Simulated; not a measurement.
# Sb started on a Ga site in zincblende GaSb, 64 atoms, charge −2

Level of theory: DFT, PBEsol, PAW, plane waves.

Command:

```sh
dft run in.yaml --threads 8 --pin off --max-ram 118750MiB --runs-dir r --events-out ev --progress --plain --backend cuda --devices 0, --max-vram 170GiB
```

The input less its lattice and atoms:

```yaml
crystal:
  symmetry: { detect: false }
kpoints:
  mp_grid: { grid: [1, 1, 1], shift: [0.25, 0.25, 0.25] }
hamiltonian:
  xc: pbesol
total_charge: -2
scf:
  occupations: { method: fermi_dirac, width: 0.01 }
relax:
  f_tol: 0.03
  max_steps: 80
  escape_saddle: false
  adjacent_minimum: "off"
output:
  forces: true
  eigenvalues: true
  populations: true
  charged_corrections: { epsilon: 15.7 }
```

Start:

```
Ga Sb
1.0
    12.22679    0.00000    0.00000
     0.00000   12.22679    0.00000
     0.00000    0.00000   12.22679
Ga Sb
31 33
Direct
  0.99999 0.00026 0.00094
  0.00040 0.00038 0.50077
  0.99963 0.49906 0.00352
  0.00079 0.50263 0.50050
  0.49864 0.00042 0.00441
  0.49737 0.99850 0.49961
  0.50081 0.50036 0.99943
  0.24882 0.25111 0.00157
  0.25368 0.24942 0.50260
  0.24709 0.74778 0.99902
  0.24958 0.75073 0.50036
  0.75067 0.25474 0.99857
  0.74962 0.24999 0.49949
  0.74713 0.74920 0.00289
  0.74892 0.75073 0.50172
  0.25032 0.00088 0.25168
  0.24990 0.99639 0.75148
  0.24949 0.50087 0.25198
  0.25173 0.50047 0.74838
  0.75187 0.99762 0.24764
  0.74952 0.99846 0.75154
  0.75027 0.50138 0.25165
  0.74867 0.49735 0.75098
  0.99885 0.25091 0.25079
  0.00140 0.25171 0.75013
  0.99942 0.74884 0.25187
  0.00057 0.75022 0.75160
  0.49771 0.24833 0.24793
  0.49827 0.25094 0.74882
  0.49990 0.74646 0.25233
  0.49990 0.74856 0.74980
  0.50065 0.50438 0.49949
  0.12428 0.12410 0.12746
  0.12686 0.12531 0.62357
  0.12450 0.62595 0.12278
  0.12554 0.62929 0.62147
  0.62914 0.12675 0.12424
  0.62422 0.12580 0.62534
  0.62288 0.62504 0.12764
  0.62477 0.62472 0.62311
  0.37410 0.37557 0.12573
  0.37616 0.37528 0.62504
  0.37432 0.87359 0.12696
  0.37549 0.87511 0.62933
  0.87478 0.37386 0.12626
  0.87459 0.37086 0.62222
  0.87367 0.87045 0.12268
  0.87643 0.87314 0.62542
  0.37573 0.12268 0.37525
  0.37553 0.12254 0.87424
  0.37503 0.62701 0.37710
  0.37669 0.62568 0.87415
  0.87474 0.12797 0.37552
  0.87561 0.12628 0.87515
  0.87425 0.62574 0.37190
  0.87580 0.62397 0.87568
  0.12608 0.37599 0.37544
  0.12517 0.37116 0.87595
  0.12427 0.87543 0.37712
  0.12660 0.87624 0.87301
  0.62385 0.37599 0.37537
  0.62313 0.37540 0.87496
  0.62167 0.87080 0.37761
  0.62366 0.87488 0.87600
```

Steps:

```tsv
step	energy less the first (eV)	largest force component (eV/Å)
start	0.000	1.768
1	-1.468	0.512
2	-1.772	0.104
3	-1.830	0.108
4	-1.850	0.085
5	-1.853	0.027
```

A structure on the way, about -1.77 eV from the start:

```xyz
64
Lattice="12.2268 0.0000 0.0000 0.0000 12.2268 0.0000 0.0000 0.0000 12.2268" Properties=species:S:1:pos:R:3 pbc="T T T"
Ga   12.2095   12.2199    0.0002
Ga   12.2043   12.2202    6.1041
Ga   12.2085    6.0881   12.2153
Ga    0.0024    6.1155    6.1179
Ga    6.0938   12.2129    0.0033
Ga    6.1089    0.0029    6.1166
Ga    6.1084    6.1089    0.0123
Ga    3.0529    3.0519    0.0108
Ga    3.0354    3.0296    6.1189
Ga    3.0329    9.1702   12.2236
Ga    3.0021    9.2567    6.1424
Ga    9.1740    3.0415   12.2232
Ga    9.2320    3.0008    6.1382
Ga    9.1611    9.1631   12.2137
Ga    9.1813    9.1829    6.0813
Ga    3.0494    0.0025    3.0635
Ga    3.0330   12.2248    9.1772
Ga    3.0208    6.1192    3.0287
Ga    3.0003    6.1337    9.2470
Ga    9.1738   12.2175    3.0409
Ga    9.1727   12.2129    9.1823
Ga    9.2411    6.1280    3.0154
Ga    9.1865    6.0649    9.1823
Ga    0.0068    3.0540    3.0668
Ga    0.0054    3.0319    9.1716
Ga    0.0020    9.1704    3.0344
Ga   12.2129    9.1679    9.1846
Ga    6.1175    3.0150    3.0177
Ga    6.1281    2.9968    9.2507
Ga    6.1275    9.2359    3.0134
Ga    6.0852    9.1749    9.1868
Sb    6.0074    6.0172    6.0165
Sb    1.5307    1.5324    1.5387
Sb    1.5134    1.5067    7.6400
Sb    1.5029    7.6360    1.5023
Sb    1.5381    7.6623    7.6655
Sb    7.6516    1.5015    1.5057
Sb    7.6571    1.5334    7.6696
Sb    7.6577    7.6544    1.5484
Sb    7.7025    7.6906    7.7008
Sb    4.5956    4.5953    1.5543
Sb    4.4432    4.4390    7.8991
Sb    4.5725   10.7180    1.5213
Sb    4.5939   10.7320    7.6709
Sb   10.7214    4.5737    1.5238
Sb   10.7344    4.5787    7.6575
Sb   10.7000   10.6997    1.5288
Sb   10.7012   10.7008    7.6518
Sb    4.6006    1.5450    4.5989
Sb    4.5750    1.5070   10.7314
Sb    4.4179    7.9034    4.4388
Sb    4.5901    7.6570   10.7357
Sb   10.7150    1.5131    4.5849
Sb   10.7099    1.5324   10.7105
Sb   10.7329    7.6607    4.5904
Sb   10.6955    7.6347   10.7053
Sb    1.5471    4.6017    4.6064
Sb    1.5134    4.5743   10.7245
Sb    1.5021   10.7255    4.5872
Sb    1.5243   10.7128   10.7163
Sb    7.8845    4.4293    4.4430
Sb    7.6534    4.5879   10.7347
Sb    7.6551   10.7314    4.5919
Sb    7.6383   10.7059   10.7095
```

End:

```xyz
64
Lattice="12.2268 0.0000 0.0000 0.0000 12.2268 0.0000 0.0000 0.0000 12.2268" Properties=species:S:1:pos:R:3 pbc="T T T"
Ga    0.0032    0.0049    0.0104
Ga   12.1518   12.1505    6.0567
Ga   12.1507    6.0520   12.1591
Ga    0.0266    6.1130    6.1205
Ga    6.0512   12.1514   12.1562
Ga    6.1139    0.0261    6.1209
Ga    6.1146    6.1138    0.0316
Ga    3.0876    3.0909    0.0604
Ga    3.0285    3.0294    6.1825
Ga    3.0187    9.1711    0.0224
Ga    3.0111    9.2831    6.1821
Ga    9.1697    3.0156    0.0238
Ga    9.2862    3.0134    6.1824
Ga    9.1737    9.1721   12.2221
Ga    9.1118    9.1136    6.0883
Ga    3.0907    0.0523    3.0961
Ga    3.0197    0.0159    9.1778
Ga    3.0297    6.1738    3.0359
Ga    3.0147    6.1741    9.2900
Ga    9.1697    0.0171    3.0240
Ga    9.1705   12.2130    9.1804
Ga    9.2845    6.1755    3.0199
Ga    9.1113    6.0814    9.1210
Ga    0.0515    3.0904    3.0962
Ga    0.0176    3.0197    9.1752
Ga    0.0159    9.1676    3.0267
Ga   12.2128    9.1730    9.1775
Ga    6.1721    3.0306    3.0388
Ga    6.1771    3.0110    9.2916
Ga    6.1768    9.2848    3.0189
Ga    6.0792    9.1128    9.1189
Sb    5.8415    5.8437    5.8477
Sb    1.5483    1.5488    1.5574
Sb    1.4577    1.4553    7.6121
Sb    1.4584    7.6058    1.4632
Sb    1.5503    7.6667    7.6750
Sb    7.6017    1.4585    1.4659
Sb    7.6692    1.5507    7.6733
Sb    7.6675    7.6670    1.5573
Sb    7.5249    7.5254    7.5323
Sb    4.6281    4.6282    1.6101
Sb    4.4312    4.4271    7.9691
Sb    4.5615   10.7170    1.5415
Sb    4.6110   10.7624    7.6885
Sb   10.7151    4.5596    1.5412
Sb   10.7617    4.6138    7.6906
Sb   10.7135   10.7111    1.5351
Sb   10.6497   10.6527    7.6460
Sb    4.6264    1.6037    4.6364
Sb    4.5595    1.5370   10.7250
Sb    4.4275    7.9647    4.4333
Sb    4.6119    7.6825   10.7692
Sb   10.7166    1.5350    4.5663
Sb   10.7127    1.5280   10.7155
Sb   10.7613    7.6822    4.6209
Sb   10.6516    7.6398   10.6574
Sb    1.6049    4.6272    4.6341
Sb    1.5348    4.5617   10.7234
Sb    1.5358   10.7164    4.5658
Sb    1.5257   10.7122   10.7176
Sb    7.9629    4.4288    4.4359
Sb    7.6838    4.6103   10.7703
Sb    7.6830   10.7634    4.6188
Sb    7.6393   10.6478   10.6584
```

The run converged.

Time: 6.6 s of wall time on one NVIDIA GB200 with 8 processor threads, on a host shared with other runs; peak host memory 2.2 GiB.

(1) How much energy did the relaxation gain, and which atom moved most?

The one k point has no symmetry partners, which can distort the end along one axis.

Answers

(1) 1.85 eV in 5 steps, from a start with small random displacements; atom 32 (Sb) moved 0.50 Å, the median atom 0.08 Å (drift of the whole cell removed).
